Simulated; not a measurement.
SnS under strain: Sn-119 Mössbauer parameters

Cell: a COD entry, relaxed with PBE at fixed cell and then changed (z compressed by 1 %, ions relaxed).

```cif
data_structure
_symmetry_space_group_name_H-M 'P 1'
_symmetry_Int_Tables_number 1
_cell_length_a 11.3200
_cell_length_b 4.0500
_cell_length_c 4.1996
_cell_angle_alpha 90.000
_cell_angle_beta 90.000
_cell_angle_gamma 90.000
_cell_volume 192.53
loop_
_atom_site_label
_atom_site_type_symbol
_atom_site_fract_x
_atom_site_fract_y
_atom_site_fract_z
_atom_site_occupancy
Sn1 Sn 0.12019 0.25000 0.10447 1
Sn2 Sn 0.37981 0.75000 0.60447 1
Sn3 Sn 0.62019 0.25000 0.39553 1
Sn4 Sn 0.87981 0.75000 0.89553 1
S5 S 0.85148 0.25000 0.47714 1
S6 S 0.64852 0.75000 0.97714 1
S7 S 0.35148 0.25000 0.02286 1
S8 S 0.14852 0.75000 0.52286 1
```

Sites (sets of like atoms) are named by element and the number of their first atom in this list.

All values are calculated (DFT, PBE, plane waves and PAW, scalar-relativistic, 420 eV cutoff, Γ-centred 4×11×10 k-points, Fermi–Dirac smearing 0.02 eV), not measured.

Isomer shifts (against SnO₂) follow from the electron density at the nucleus, δ = α(ρ − ρ₀), with α = 0.099 mm s⁻¹ a₀³ and ρ₀ = 183191.44 a₀⁻³ from a line fitted to 8 measured compounds at this level of theory (rms miss 0.12 mm/s). ΔE_Q = ½eQV_zz(1 + η²/3)^½ with Q = -0.132 b for the 23.9 keV state.

Q: Where do the absorption lines lie?

A: Sn (4 atoms a cell): δ = 3.35, |ΔE_Q| = 0.94 mm/s, a doublet at 2.88 and 3.82 mm/s.

Without spin–orbit coupling (the program notes it for Sn) the gradients can shift by some per cent, and by up to a factor of two, as the program warns. Shifts outside the range of the fitted compounds (-0.5 to 3.2 mm/s for Sn) are extrapolations.

The relaxation (4 steps) took 2.4 min of wall time (2.4 min of CPU time) and 1.1 GiB at its peak, on 1 thread of Intel Xeon Platinum 8488C (Sapphire Rapids) (x86_64; 16 cores open to the job, memory cap 3.0 GiB, no GPU), a shared host with a load of 0.6 a core.
